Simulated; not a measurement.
# ZnCl2 (CdCl2 (3R octahedral) bulk): optical response by level, part 2 of 2

Aim: the dielectric function of ZnCl2 (CdCl2 (3R octahedral) bulk) in the independent-particle picture, and how it depends on the functional and on the gap. Plan: HSE06 for the gap; optics with PBE on 6×6×6; optics with r2SCAN on 6×6×6; optics with PBE and scissors to the HSE06 gap on 6×6×6.

Plane waves, PAW; no local fields, no excitons. The steps go on from the part before.

### Step 4. Optics, r2SCAN

Contents of input.yaml:

```yaml
crystal:
  lattice:
    - [1.7677204186, 1.0205938595, 5.8076937894]
    - [-1.7677204186, 1.0205938595, 5.8076937894]
    - [0.0, -2.041187719, 5.8076937894]
  atoms:
    - { symbol: Zn, position: [0.0, 0.0, 0.0] }
    - { symbol: Cl, position: [0.2551370605, 0.2551370605, 0.2551370605] }
    - { symbol: Cl, position: [0.7448629395, 0.7448629395, 0.7448629395] }
kpoints:
  mp_grid: { grid: [6, 6, 6] }
hamiltonian:
  xc: r2scan
scf:
  occupations: { method: fixed }
output:
  optics:
    e_range: [0, 19]
    de: 0.05
    sigma: 0.1
    bands: { spectra_wanted_up_to: 19 }
```

Run with:

```
dft run input.yaml --threads 4 --pin off --max-ram 3686MiB --backend cpu --events-out ev --progress --plain --runs-dir out
```

The log of the run:

```text
Warning: RAYON_NUM_THREADS=4 ignored (pool sized by the plan → 4); use --threads N
basis.fft_grid_basis auto: the FFT boxes are laid along the combinations [[1, 0, -1], [0, 1, -1], [0, 0, 1]] of the cell's own vectors, 3.535, 3.535 and 6.156 Å long. The dense box has 27×27×45 points. Along the cell's own vectors, as sized, it would have 45×45×45, 2.78 times as many. Of the 12 symmetry operations that the crystal satisfies within crystal.symmetry.tolerance (time reversal apart; of a slab, those that keep its plane) the dense box along the cell's own vectors carries 12, and the one as laid loses 8 of those. basis.fft_grid_basis: typed keeps the cell's own vectors: state it where this run's energies or levels are differenced outside the engine with another run's, or held beside a run that keeps those vectors.
Engine: dft, x86_64-unknown-linux-gnu
Pseudopotentials: kind: paw
Pseudopotential: Zn, paw, valence charge 12, recommended cutoff 500 eV (meta_gga), Zn.paw
Pseudopotential: Cl, paw, valence charge 7, recommended cutoff 500 eV (meta_gga), Cl.paw
Functional definition: r2SCAN
  parameter k0 = 0.174
  parameter k1 = 0.065
  parameter a1 = 4.9479
  exchange = r2scan_x(k0 = k0, k1 = k1, a1 = a1)
  correlation = r2scan_c
Crystal: 3 atoms, lattice volume = 62.867 Å³
Basis set: ecut = 500 eV, 1617 PW (Γ), FFT grids on a1−a3, a2−a3, a3, exchange–correlation on 108×108×180 points (64 copies of the dense FFT grid, shifted against one another)
Bands: 17, of which v1, the nominal top of the filled ones, is band 13 counted from 1 (12 counted from 0)
Symmetry: 12 space group operations
Space group: R-3m (ITA 166), of the structure as read, at distance tolerance 4.0e-5 Å
k-points: 32 of 216
Non-local potential: Zn, projectors of the file, l = 0: 2, l = 1: 2, l = 2: 3, l = 3: 1
Non-local potential: Cl, projectors of the file, l = 0: 2, l = 1: 2, l = 2: 2
PAW form: soft (Blöchl's): semilocal exchange-correlation on the pseudo side does not see the compensation charge
PAW frozen core: Zn, regenerated for the run's functional (the file was generated under x = pbe(κ = 0.804, μ = 0.2195149727645171), c = pbe(β = 0.06672455060314922))
PAW frozen core: Cl, regenerated for the run's functional (the file was generated under x = pbe(κ = 0.804, μ = 0.2195149727645171), c = pbe(β = 0.06672455060314922))
PAW one-centre angular grid: Zn, 590 points (default); XC on 261 of its mesh's 2673 points in the sphere
PAW one-centre angular grid: Cl, 302 points (default); XC on 160 Gauss nodes
Initial density: superposition of atomic densities (neutral atoms: chi_scale 0, normalization atom), corrected by the library's trained network
Initial wavefunctions: pseudopotential atomic-orbital guess
Functional: x = r2scan, c = r2scan; τ floored in thin density (d = 2e-4 eV/Å³)
SCF iter   1: F=—  HF=-5496.730241 eV  |F-HF|=—  |Δ(HF+E_count)|=         —  Δρ=1.16e-2  dr2=3.90e-2  dr2_τ=9.62e-3  ethr=1.77e-3  ⟨swp⟩=4.7  Hψ=2606  notcnv=0  defer=46
preconditioner: auto → none  [insulator: Δε(μ)=4.970 eV  Ē_g=13.578 eV  n_scr=16 (ndim 8)  ℏωp=23.9 eV  f_vac=0.074  ε∞_Penn≈4.1]
SCF iter   2: F=—  HF=-5496.735285 eV  |F-HF|=—  |Δ(HF+E_count)|=   5.04e-3  Δρ=2.67e-3  dr2=4.28e-3  dr2_τ=2.48e-4  ethr=1.50e-4  ⟨swp⟩=2.0  Hψ=1216  notcnv=0  defer=64
SCF iter   3: F=—  HF=-5496.733404 eV  |F-HF|=—  |Δ(HF+E_count)|=   1.88e-3  Δρ=2.54e-3  dr2=1.74e-3  dr2_τ=2.25e-5  ethr=1.65e-5  ⟨swp⟩=2.0  Hψ=960  notcnv=0  defer=64
SCF iter   4: F=—  HF=-5496.733550 eV  |F-HF|=—  |Δ(HF+E_count)|=   1.47e-4  Δρ=8.45e-4  dr2=6.39e-4  dr2_τ=1.71e-5  ethr=6.71e-6  ⟨swp⟩=2.5  Hψ=889  notcnv=0  defer=64
SCF iter   5: F=—  HF=-5496.733416 eV  |F-HF|=—  |Δ(HF+E_count)|=   1.34e-4  Δρ=1.41e-4  dr2=1.01e-5  dr2_τ=2.58e-7  ethr=2.46e-6  ⟨swp⟩=2.1  Hψ=777  notcnv=0  defer=64
SCF iter   6: F=—  HF=-5496.733414 eV  |F-HF|=—  |Δ(HF+E_count)|=   2.28e-6  Δρ=3.77e-5  dr2=7.96e-7  dr2_τ=1.01e-7  ethr=3.90e-8  ⟨swp⟩=2.0  Hψ=749  notcnv=0  defer=1
SCF iter   7: F=—  HF=-5496.733414 eV  |F-HF|=—  |Δ(HF+E_count)|=   7.06e-7  Δρ=8.91e-6  dr2=4.05e-8  dr2_τ=1.28e-9  ethr=3.06e-9  ⟨swp⟩=2.4  Hψ=881  notcnv=0
SCF iter   8: F=—  HF=-5496.733414 eV  |F-HF|=—  |Δ(HF+E_count)|=   3.31e-9  Δρ=1.08e-6  dr2=2.62e-10  dr2_τ=3.91e-11  ethr=1.56e-10  ⟨swp⟩=2.4  Hψ=949  notcnv=0
SCF iter   9: F=-5496.733415 eV  HF=-5496.733415 eV  |F-HF|=4.55e-12  |Δ(HF+E_count)|=  3.48e-10  Δρ=7.53e-8  dr2=2.17e-12  dr2_τ=1.70e-13  ethr=1.00e-12  ⟨swp⟩=2.5  Hψ=2274  notcnv=0
SCF 1 converged in 9 iterations: F = -5496.733415 eV  dr2 = 2.17e-12
NSCF: frozen V_eff on 32 k-points
Optics k sum: 0 of 32 k-points
[...]
NSCF: frozen V_eff on 1 k-points
NSCF: frozen V_eff on 1 k-points
NSCF: frozen V_eff on 1 k-points
output.optics: what the bands over the 40 summed would add to eps1, eps2 and the energy-loss function is held between a lower and an upper bound (8 Lanczos steps). eps1, eps2 and their loss function (loss_summed_bands) are given on every row as the summed bands alone make them. Along an axis, on a row where the two bounds hold the loss function to about 1 % of the greater of itself and 0.5 % of |1/eps|, its cell (loss_completed) is given, with the completed eps1 and eps2 that it is formed of (a cell that is left empty reads nan in the table and null in the record). The two bounds hold it so along every axis on all 381 rows up to 19.000 eV. The run works to bound the rows up to 19.000 eV and no higher ones: a peak of the loss function over that energy may be left empty with no warning. To have the run work for it, set output.optics.bands.spectra_wanted_up_to to a higher energy. perfect_screening_sum, loss_f_sum_n_eff and, beside carriers, perfect_screening_limit are those of loss_summed_bands: over the bounded function the two sums would run over rows that are not all bounded, and lack what the bands left out lay past the top of the energy grid. Bounded is said of the bands left out alone, which are those that the basis at basis.ecutwfc holds: it says nothing of that cutoff, of the k-point mesh, of what the sum inside its cells errs by (eps2_relative_error), of the factors of all_electron_strengths, nor of how far the SCF is converged. The bands left out are taken at the k-points, and what their mean over the points' cells stands off that by is in neither bound: the run's estimate of it, which the test of a row counts in, is 0.04 % of |eps| at the most among the values given; where the mean stood off by over 0.5 % the points' spread read 0.1 to 3 times that
SCF converged after 9 iterations
Free energy (F): -5496.733415 eV
Harris-Foulkes:  -5496.733415 eV  (|F-HF|=4.55e-12)
Internal energy: -5496.733415 eV  (E = F + TS)
E sigma→0 (E₀):  -5496.733415 eV
Fermi energy:    2.911781 eV
--- Per-component energies (eV) ---
  E_band       = -50.416714
  E_kinetic    = 452.285027
  E_local      = -2725.426508  (includes V_loc(G=0)·N_el)
  E_nonlocal   = 680.544920
  E_hartree    = 1128.381632
  E_xc         = -330.884325
  E_vxc        = -320.690382  (∫ρ·V_xc dr)
  E_paw        = -3188.626052  (= ΣΔE_a)
  E_vpaw       = -410.399073  (= ΣTr[D̂ρ^β])
  E_aug_tail   = 0.000022  (compensation charges beyond the density's cutoff)
  E_vtau       = 16.505991  (kinetic-family band-sum trace: ∫τ·v_τ [+ j·A + Jᵃ·Aᵃ] dr)
  E_ewald      = -1512.552698
  E_core_change = -0.455432  (= ΣΔE_core)
  E_smearing   = -0.000000  (= −TS)
  E_closure    = 0.000000  (closes the sum)
  Σ components = -5496.733415   (vs F -5496.733415, Δ=0.00e0)
--- Band table (eV; the first three rows and the last of 32) ---
  k-point 0: bands = ["-12.1095", "-11.0672", "-2.3405", "-2.2975", "-2.2975", "-1.8038", "-1.8038", "-0.5701", "2.4369", "2.4369", "2.6675", "2.8216", "2.8216", "7.9432", "10.1281", "12.7297", "12.7297"]
  k-point 1: bands = ["-11.9158", "-11.0109", "-2.2883", "-2.2555", "-2.1761", "-1.8489", "-1.8126", "-0.5446", "1.4019", "2.0659", "2.0982", "2.6609", "2.7945", "8.8152", "11.0294", "11.9562", "13.2780"]
  k-point 2: bands = ["-11.4544", "-10.9284", "-2.2233", "-2.2114", "-2.0448", "-1.8750", "-1.7677", "-0.6628", "0.1479", "1.0527", "1.5129", "2.4608", "2.6900", "8.8656", "11.3156", "13.2059", "13.7997"]
  k-point 31: bands = ["-11.9612", "-11.2700", "-2.2936", "-2.2936", "-2.1596", "-1.8036", "-1.8036", "0.0614", "1.3974", "2.3472", "2.3472", "2.9005", "2.9005", "8.9689", "10.2849", "12.9427", "12.9427"]
```

It took 21 s on 4 threads of Intel Xeon Platinum 8375C at 2.90GHz (Ice Lake), shared host; peak memory 0.92 GiB.

optics.tsv begins:

```
# eps_inf(xx yy zz) = 3.775288 3.775288 3.575455
# eps_inf_bands = all
# eps_inf_summed_bands(xx yy zz) = 3.725108 3.725108 3.524971
# eps_inf_completed(xx yy zz) = 3.775288 3.775288 3.575455
# eps2_relative_error = 0.0013
# eps_inf_relative_error = 0.0038
# f_sum_n_eff(xx yy zz) = 15.195683 15.195683 15.168176 of n_electrons = 26.000000
# n_bands = 40
# n_bands_set_by = photon_energy
# valid_up_to_ev = 29.008351
# least_direct_gap_ev = 5.057871e0 at k(fractional) = 0.000000 -0.500000 -0.500000, k_point = 12, channel = 0, bands = 12 13 (counted from 0)
```

The dielectric function from optics.tsv (yy equals xx), one row in 18 (narrow peaks fall between the rows):

```tsv
E (eV)	ε₂ xx	ε₂ zz	ε₁ xx	ε₁ zz
5.05	0.00	0.00	5.24	4.85
5.95	0.89	0.89	6.63	5.88
6.85	3.48	2.92	8.67	6.44
7.75	4.45	2.25	4.76	5.06
8.65	7.97	4.77	2.49	5.50
9.55	3.17	4.98	1.12	2.44
10.45	4.43	6.39	2.24	2.81
11.35	4.67	4.91	-0.05	-2.46
12.25	3.93	2.52	-0.98	-0.50
13.15	2.98	2.94	-0.94	-0.32
14.05	2.06	2.01	-0.85	-0.89
14.95	1.66	1.80	-0.74	-0.63
15.85	1.51	1.71	-0.69	-0.67
16.75	1.06	1.06	-0.55	-0.46
17.65	0.86	0.94	-0.49	-0.48
18.55	0.73	0.77	-0.25	-0.25
```

Tallest peaks of ε₂ (mean of the periodic axes): 7.4 at 7.30 eV, 7.0 at 8.70 eV, 6.9 at 8.95 eV.

### Step 5. Optics, PBE + 1.58 eV scissors

The scissors of 1.579 eV comes from the difference of HSE06 and PBE direct gaps in separate runs.

input.yaml, as its differences from that of step 4:

```diff
@@ -12,3 +12,3 @@
 hamiltonian:
-  xc: r2scan
+  xc: pbe
 scf:
@@ -21 +21,2 @@
     bands: { spectra_wanted_up_to: 19 }
+    scissors: 1.579
```

Run with:

```
dft run input.yaml --threads 4 --pin off --max-ram 3686MiB --backend cpu --events-out ev --progress --plain --runs-dir out
```

The log of the run:

```text
Warning: RAYON_NUM_THREADS=4 ignored (pool sized by the plan → 4); use --threads N
basis.fft_grid_basis auto: the FFT boxes are laid along the combinations [[1, 0, -1], [0, 1, -1], [0, 0, 1]] of the cell's own vectors, 3.535, 3.535 and 6.156 Å long. The dense box has 24×24×45 points. Along the cell's own vectors, as sized, it would have 45×45×45, 3.52 times as many. Of the 12 symmetry operations that the crystal satisfies within crystal.symmetry.tolerance (time reversal apart; of a slab, those that keep its plane) the dense box along the cell's own vectors carries 12, and the one as laid loses 8 of those. basis.fft_grid_basis: typed keeps the cell's own vectors: state it where this run's energies or levels are differenced outside the engine with another run's, or held beside a run that keeps those vectors.
[... 9 set-up lines as earlier in the session ...]
Crystal: 3 atoms, lattice volume = 62.867 Å³
Basis set: ecut = 420 eV, 1219 PW (Γ), FFT grids on a1−a3, a2−a3, a3
Bands: 17, of which v1, the nominal top of the filled ones, is band 13 counted from 1 (12 counted from 0)
[... 2 set-up lines as earlier in the session ...]
k-points: 32 of 216
[... 8 set-up lines as earlier in the session ...]
SCF iter   1: F=—  HF=-5481.231601 eV  |F-HF|=—  |Δ(HF+E_count)|=         —  Δρ=1.37e-3  dr2=6.06e-4  ethr=1.77e-3  ⟨swp⟩=5.1  Hψ=2610  notcnv=0  defer=62
preconditioner: auto → none  [insulator: Δε(μ)=4.302 eV  Ē_g=12.667 eV  n_scr=16 (ndim 8)  ℏωp=23.9 eV  f_vac=0.074  ε∞_Penn≈4.6]
SCF iter   2: F=—  HF=-5481.231465 eV  |F-HF|=—  |Δ(HF+E_count)|=   1.36e-4  Δρ=4.59e-4  dr2=1.96e-4  ethr=2.33e-6  ⟨swp⟩=2.1  Hψ=1277  notcnv=0  defer=64
SCF iter   3: F=—  HF=-5481.231394 eV  |F-HF|=—  |Δ(HF+E_count)|=   7.10e-5  Δρ=3.27e-4  dr2=2.85e-5  ethr=7.53e-7  ⟨swp⟩=2.0  Hψ=914  notcnv=0  defer=63
SCF iter   4: F=—  HF=-5481.231419 eV  |F-HF|=—  |Δ(HF+E_count)|=   2.51e-5  Δρ=1.03e-4  dr2=3.55e-6  ethr=1.10e-7  ⟨swp⟩=2.3  Hψ=823  notcnv=0  defer=9
SCF iter   5: F=—  HF=-5481.231418 eV  |F-HF|=—  |Δ(HF+E_count)|=   1.25e-6  Δρ=2.04e-5  dr2=3.38e-7  ethr=1.37e-8  ⟨swp⟩=2.0  Hψ=896  notcnv=0
SCF iter   6: F=—  HF=-5481.231422 eV  |F-HF|=—  |Δ(HF+E_count)|=   4.90e-6  Δρ=7.95e-6  dr2=5.10e-8  ethr=1.30e-9  ⟨swp⟩=2.2  Hψ=776  notcnv=0
SCF iter   7: F=—  HF=-5481.231422 eV  |F-HF|=—  |Δ(HF+E_count)|=   8.66e-9  Δρ=2.37e-6  dr2=1.89e-9  ethr=1.96e-10  ⟨swp⟩=2.2  Hψ=921  notcnv=0
SCF iter   8: F=—  HF=-5481.231422 eV  |F-HF|=—  |Δ(HF+E_count)|=  9.51e-10  Δρ=4.15e-7  dr2=3.55e-11  ethr=7.25e-12  ⟨swp⟩=2.0  Hψ=761  notcnv=0
SCF iter   9: F=-5481.231422 eV  HF=-5481.231422 eV  |F-HF|=1.82e-12  |Δ(HF+E_count)|=  7.55e-11  Δρ=7.27e-8  dr2=3.95e-12  ethr=1.00e-12  ⟨swp⟩=3.9  Hψ=1852  notcnv=0
SCF 1 converged in 9 iterations: F = -5481.231422 eV  dr2 = 3.95e-12
NSCF: frozen V_eff on 32 k-points
Optics k sum: 0 of 32 k-points
[...]
NSCF: frozen V_eff on 1 k-points
NSCF: frozen V_eff on 1 k-points
NSCF: frozen V_eff on 1 k-points
output.optics: what the bands over the 38 summed would add to eps1, eps2 and the energy-loss function is held between a lower and an upper bound (8 Lanczos steps). eps1, eps2 and their loss function (loss_summed_bands) are given on every row as the summed bands alone make them. Along an axis, on a row where the two bounds hold the loss function to about 1 % of the greater of itself and 0.5 % of |1/eps|, its cell (loss_completed) is given, with the completed eps1 and eps2 that it is formed of (a cell that is left empty reads nan in the table and null in the record). The two bounds hold it so along every axis on all 381 rows up to 19.000 eV. The run works to bound the rows up to 19.000 eV and no higher ones: a peak of the loss function over that energy may be left empty with no warning. To have the run work for it, set output.optics.bands.spectra_wanted_up_to to a higher energy. perfect_screening_sum, loss_f_sum_n_eff and, beside carriers, perfect_screening_limit are those of loss_summed_bands: over the bounded function the two sums would run over rows that are not all bounded, and lack what the bands left out lay past the top of the energy grid. Bounded is said of the bands left out alone, which are those that the basis at basis.ecutwfc holds: it says nothing of that cutoff, of the k-point mesh, of what the sum inside its cells errs by (eps2_relative_error), of the factors of all_electron_strengths, nor of how far the SCF is converged. The bands left out are taken at the k-points, and what their mean over the points' cells stands off that by is in neither bound: the run's estimate of it, which the test of a row counts in, is 0.03 % of |eps| at the most among the values given; where the mean stood off by over 0.5 % the points' spread read 0.1 to 3 times that
SCF converged after 9 iterations
Free energy (F): -5481.231422 eV
Harris-Foulkes:  -5481.231422 eV  (|F-HF|=1.82e-12)
Internal energy: -5481.231422 eV  (E = F + TS)
E sigma→0 (E₀):  -5481.231422 eV
Fermi energy:    3.308151 eV
--- Per-component energies (eV) ---
  E_band       = -36.696729
  E_kinetic    = 453.703559
  E_local      = -2721.237517  (includes V_loc(G=0)·N_el)
  E_nonlocal   = 676.578157
  E_hartree    = 1124.156687
  E_xc         = -350.324393
  E_vxc        = -294.716887  (∫ρ·V_xc dr)
  E_paw        = -3151.555021  (= ΣΔE_a)
  E_vpaw       = -399.337203  (= ΣTr[D̂ρ^β])
  E_aug_tail   = -0.000196  (compensation charges beyond the density's cutoff)
  E_ewald      = -1512.552698
  E_smearing   = -0.000000  (= −TS)
  E_closure    = 0.000000  (closes the sum)
  Σ components = -5481.231422   (vs F -5481.231422, Δ=0.00e0)
--- Band table (eV; the first three rows and the last of 32) ---
  k-point 0: bands = ["-11.1276", "-10.0967", "-1.8706", "-1.7874", "-1.7874", "-1.3227", "-1.3227", "-0.1549", "2.8417", "2.8417", "3.0668", "3.2222", "3.2222", "7.6137", "9.8410", "12.4341", "12.4341"]
  k-point 1: bands = ["-10.9366", "-10.0418", "-1.7872", "-1.7441", "-1.6982", "-1.3674", "-1.3314", "-0.1461", "1.8136", "2.4623", "2.5103", "3.0600", "3.1931", "8.5033", "10.7372", "11.6617", "12.9482"]
  k-point 2: bands = ["-10.4807", "-9.9614", "-1.7423", "-1.6994", "-1.5552", "-1.3937", "-1.2843", "-0.2794", "0.5868", "1.4790", "1.9351", "2.8607", "3.0904", "8.6249", "11.0184", "12.8946", "13.4840"]
  k-point 31: bands = ["-10.9847", "-10.2945", "-1.7838", "-1.7838", "-1.6884", "-1.3225", "-1.3225", "0.4222", "1.8197", "2.7542", "2.7542", "3.2993", "3.2993", "8.6551", "9.9645", "12.6321", "12.6321"]
```

Wall time 12 s (4 threads of Intel Xeon Platinum 8375C at 2.90GHz (Ice Lake), shared host); peak memory 0.76 GiB.

optics.tsv begins:

```
# eps_inf(xx yy zz) = 3.656063 3.656063 3.468293
# eps_inf_bands = all
# eps_inf_summed_bands(xx yy zz) = 3.602052 3.602052 3.413863
# eps_inf_completed(xx yy zz) = 3.656063 3.656063 3.468293
# eps2_relative_error = 0.0010
# eps_inf_relative_error = 0.0038
# f_sum_n_eff(xx yy zz) = 14.361908 14.361908 14.330150 of n_electrons = 26.000000
# n_bands = 38
# n_bands_set_by = photon_energy
# valid_up_to_ev = 27.396531
# least_direct_gap_ev = 4.391525e0 at k(fractional) = 0.000000 0.000000 0.000000, k_point = 0, channel = 0, bands = 12 13 (counted from 0)
```

The dielectric function from optics.tsv (yy equals xx), one row in 17 (narrow peaks fall between the rows):

```csv
E (eV),ε₂ xx,ε₂ zz,ε₁ xx,ε₁ zz
5.90,0.00,0.00,5.33,4.94
6.75,0.92,0.91,6.70,5.91
7.60,2.73,2.49,8.14,6.74
8.45,5.81,2.85,3.21,4.09
9.30,7.12,4.34,3.32,5.18
10.15,3.74,5.75,-0.69,1.95
11.00,3.72,5.64,1.52,3.18
11.85,5.38,8.22,0.56,-1.59
12.70,4.19,2.92,-0.63,-1.54
13.55,3.09,2.99,-1.41,-0.50
14.40,2.75,3.38,-1.46,-1.30
15.25,1.91,1.95,-1.07,-0.87
16.10,1.64,1.64,-0.64,-0.68
16.95,1.31,1.42,-0.89,-0.87
17.80,1.03,1.15,-0.61,-0.48
18.65,0.74,0.85,-0.47,-0.48
```

Tallest peaks of ε₂ (mean of the periodic axes): 8.0 at 8.20 eV, 7.4 at 9.65 eV, 7.1 at 9.85 eV.

### Step 6. Comparison

```tsv
level	mesh	least direct gap on the mesh (eV)	ε∞	tallest peak of ε₂	time
PBE	6×6×6	4.39	4.13 (xx, yy), 3.89 (zz)	8.0 at 6.60 eV	13 s
r2SCAN	6×6×6	5.06	3.78 (xx, yy), 3.58 (zz)	7.4 at 7.30 eV	21 s
PBE + 1.58 eV scissors	6×6×6	5.97	3.66 (xx, yy), 3.47 (zz)	8.0 at 8.20 eV	12 s
```

### Step 7. Outcome

The summary covers parts 1 to 2.

| quantity | value |
| --- | --- |
| ε∞, PBE | 4.13 (xx, yy), 3.89 (zz) |
| ε∞, r2SCAN | 3.78 (xx, yy), 3.58 (zz) |
| ε∞, PBE + 1.58 eV scissors | 3.66 (xx, yy), 3.47 (zz) |
| tallest peak of ε₂, PBE | 8.0 at 6.60 eV |
| tallest peak of ε₂, r2SCAN | 7.4 at 7.30 eV |
| tallest peak of ε₂, PBE + 1.58 eV scissors | 8.0 at 8.20 eV |
| HSE06 direct gap | 5.97 eV |

What this shows: PBE + 1.58 eV scissors has the widest direct gap (5.97 eV) and PBE the narrowest (4.39 eV); ε∞ is 3.59 and 4.05 (mean of the axes): a wider gap screens less. The response is anisotropic: with PBE ε∞ is 4.13 (xx, yy), 3.89 (zz). Local fields and excitons are left out: both change ε∞, and without excitons the onset lacks its lines.
